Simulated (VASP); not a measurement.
# BN: G0W0, by functional

BN, F-43m (no. 216), 2 atoms in the cell.

| Functional | Quasiparticle gap on the mesh (eV) | Gap of the starting point on the mesh (eV) | Quasiparticle gap at the zone centre (eV) | Starting gap at the zone centre (eV) | Correction of the gap between the band edges on the mesh (eV) |
|---|---|---|---|---|---|
| LDA | 5.96 | 4.31 | 10.91 | 8.62 | 1.65 |
| PBE | 5.98 | 4.43 | 10.92 | 8.75 | 1.55 |
| PBEsol | 5.97 | 4.25 | 10.93 | 8.69 | 1.73 |
| r2SCAN | 6.18 | 4.95 | 11.13 | 9.46 | 1.23 |
| HSE06 | 6.51 | 5.82 | 11.54 | 10.56 | 0.69 |
| PBE0 | 6.75 | 6.62 | 11.80 | 11.35 | 0.13 |
| SCAN | 6.16 | 4.94 | 11.11 | 9.42 | 1.22 |
| HF | 8.57 | 14.02 | 13.82 | 19.64 | -5.45 |

Limits: the gaps are those between levels on the mesh, so a band edge that lies off it isn't seen.

## Input of the first row

INCAR.step1:
```
  PREC = Accurate
  ENCUT = 500
  ISMEAR = 0
  SIGMA = 0.05
  LASPH = True
  LREAL = False
  GGA = CA
  ALGO = Normal
  EDIFF = 1E-8
  NELM = 150
  LWAVE = True
  LCHARG = False
  KPAR = 4
```

INCAR.step2, as INCAR.step1 but for:
```
- ALGO = Normal
- NELM = 150
+ ALGO = Exact
+ NELM = 1
+ ISTART = 1
+ NBANDS = 80
+ LOPTICS = True
```

INCAR.step3:
```
  PREC = Accurate
  ENCUT = 500
  ISMEAR = 0
  SIGMA = 0.05
  LASPH = True
  LREAL = False
  GGA = CA
  ALGO = EVGW0
  NBANDS = 80
  NBANDSGW = 8
  ENCUTGW = 200
  NOMEGA = 96
  PRECFOCK = Fast
  ISTART = 1
  LWAVE = False
  LCHARG = False
  NELMGW = 1
  OMEGAMAX = 20
  KPAR = 4
```

KPOINTS:
```
k-points
0
Gamma
  4 4 4
```

POSCAR:
```
BN
1.0
    0.0000000000      1.8130010000      1.8130010000
    1.8130010000      0.0000000000      1.8130010000
    1.8130010000      1.8130010000      0.0000000000
N B
1 1
Direct
    0.2500000000      0.2500000000      0.2500000000
    0.0000000000      0.0000000000      0.0000000000
```

Commands (each step's output is kept before the next begins):
```
cat potpaw_LDA.64/N_GW/POTCAR potpaw_LDA.64/B_GW/POTCAR > POTCAR
cp INCAR.step1 INCAR
mpirun -np 4 vasp_std > vasp.out
cp INCAR.step2 INCAR
mpirun -np 4 vasp_std > vasp.out
cp INCAR.step3 INCAR
mpirun -np 4 vasp_std > vasp.out
```

Changes of row 7 against the first:
```
(all steps)
- GGA = CA
+ METAGGA = SCAN
+ LMIXTAU = True
- cat potpaw_LDA.64/N_GW/POTCAR potpaw_LDA.64/B_GW/POTCAR > POTCAR
+ cat potpaw_PBE.64/N_GW/POTCAR potpaw_PBE.64/B_GW/POTCAR > POTCAR
```

VASP 6.6.1 took 6.0 s on 4 cores (Intel Xeon Platinum 8124M @ 3.00GHz (Skylake/Cascade Lake)), a shared host.
